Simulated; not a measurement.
All numbers below come from DFT PBE+D3(BJ), scalar-relativistic, plane waves, PAW. Settings: cutoff 420 eV, Γ-centred meshes spaced at most about 0.3 Å⁻¹, and about 0.25 Å⁻¹ or finer for metals (2π included), Gaussian smearing. No spin polarisation.

Each guess is relaxed in cell and atoms at zero pressure, on a coarse mesh first where it starts far from rest and then on a converged one. The steps can't lower the symmetry of the start, but it can rise. Energies are static (0 K, no zero-point motion).

Two unrelaxed guesses for HC2:

Guess 1.

Space group P6/mmm (No. 191). a = 3.260 Å, b = 3.260 Å, c = 3.648 Å, α = 90.00°, β = 90.00°, γ = 120.00°
```
atom  site  symmetry       x       y       z
   H    1a     6/mmm  0.0000  0.0000  0.0000
   C    2e       6mm  0.0000  0.0000  0.6604
```

Guess 2.

Space group Cmcm (No. 63). a = 7.578 Å, b = 4.361 Å, c = 4.339 Å, α = 90.00°, β = 90.00°, γ = 90.00°
| atom | site | symmetry | x | y | z |
| --- | --- | --- | --- | --- | --- |
| H | 4c | m2m | 0.0000 | 0.6916 | 0.7500 |
| C | 8g | ..m | 0.6666 | 0.3058 | 0.2500 |

**Question.** Where do they end, and which end is lower?

**Answer.** Guess 2 ends lower, by 238 meV/atom. Guess 1: P6/mmm at 11.2 Å³/atom → P6/mmm at 9.7 Å³/atom; Guess 2: Cmcm at 11.9 Å³/atom → I4/mmm at 5.5 Å³/atom. Counting C atoms around H (those within 1.25 times the shortest such distance or 1.15 times the sum of covalent radii, 1.27 where that leaves under three), the end of guess 1 and the end of guess 2 both have H 2. The end of guess 1 holds C–C pairs (shortest 1.28 Å); the end of guess 2 holds C–C nets (shortest 1.69 Å). End of guess 1. Conventional cell: a = 2.886 Å, c = 4.033 Å. Around H lie 2 C at 1.38 Å; around C lie 1 C at 1.28 Å and 1 H at 1.38 Å. End of guess 2. Conventional cell: a = 2.350 Å, c = 6.016 Å. H is surrounded by 2 C at 1.35 Å; C is surrounded by 1 H at 1.35 Å and 4 C at 1.69 Å.

Ends held by symmetry can be saddle points. Neither end is the lowest form computed: that has space group P6/mmm (No. 191) and lies 0.92 eV/atom below the better end. Even the lowest of the cells shown lies +1.67 eV/atom against the elements. In I4/mmm, P6/mmm an odd number of electrons in the primitive cell allows no gap without spin; a larger cell or a magnetic state could open one. With hydrogen, zero-point motion can shift such differences by 10 meV/atom or more. Some types were kept out of the candidates beforehand, so the set may lack a known form.
